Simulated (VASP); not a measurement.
# Settings for PtS₂: self-consistent run

PtS₂, P1 (no. 1), 3 atoms in the cell. PBE; PAW potentials Pt, S (PBE set). VASP 6.6.1. The atoms are moved at random off their ideal places.

Wanted: energy within 1 meV/atom; forces within 0.005 eV/Å; pressure within 0.1 GPa.

POSCAR:
```
PtS2
1.0
    3.5432000000      0.0000000000      0.0000000000
   -1.7716000000      3.0685012107      0.0000000000
    0.0000000000      0.0000000000      5.0388000000
Pt S
1 2
Direct
    0.0087540000      0.0063790000      0.0003440000
    0.6703690000      0.3315590000      0.7691620000
    0.3325080000      0.6634330000      0.2265840000
```

## One numerical tag moved

| One numerical tag moved | Energy less reference (meV/atom) | Forces, largest deviation (eV/Å) | Pressure (GPa) | SCF iterations |
|---|---|---|---|---|
| default | 0.0 | 0.0000 | 10.42 | 15 |
| WEIMIN = 0.0 | 0.0 | 0.0000 | 10.42 | 15 |
| NDAV = 8 | 0.0 | 0.0000 | 10.42 | 15 |
| LASYNC = T | 0.0 | 0.0000 | 10.42 | 15 |
| LCORR = F | 0.0 | 0.0001 | 10.42 | 15 |
| NDAV = 2 | 0.0 | 0.0000 | 10.42 | 15 |
| RANDOM_GENERATOR = pcg_32 | 0.0 | 0.0000 | 10.42 | 15 |
| LMAXPAW = 0 | -12.8 | 0.0272 | 10.52 | 15 |
| EBREAK = 1e-10 | 0.0 | 0.0000 | 10.42 | 15 |

Chosen: default.

## The input

INCAR:
```
SYSTEM = PtS2
  ALGO = Normal
  EDIFF = 1E-7
  ENCUT = 520
  ISIF = 2
  ISMEAR = 0
  LASPH = .TRUE.
  LCHARG = .FALSE.
  LREAL = .FALSE.
  LWAVE = .FALSE.
  NELM = 100
  PREC = Accurate
  SIGMA = 0.02
```

KPOINTS:
```
k-points
0
Gamma
  7 7 5
```

Commands:
```
cat potpaw_PBE.64/Pt/POTCAR potpaw_PBE.64/S/POTCAR > POTCAR
mpirun -np 1 vasp_std > vasp.out
```

The chosen input took VASP 6.6.1 196 s on 1 core (AMD EPYC 7R43 (Zen 3)), a shared host.

## An input that fails: LMAXPAW = -1 without LASPH

It runs to its end, but against the unchanged starting input it is off by 36.2 meV/atom in the energy, 0.0712 eV/Å in the forces, 0.43 GPa in the pressure.

Changes against the starting input:
```
- LASPH = True
+ LASPH = False
+ LMAXPAW = -1
```
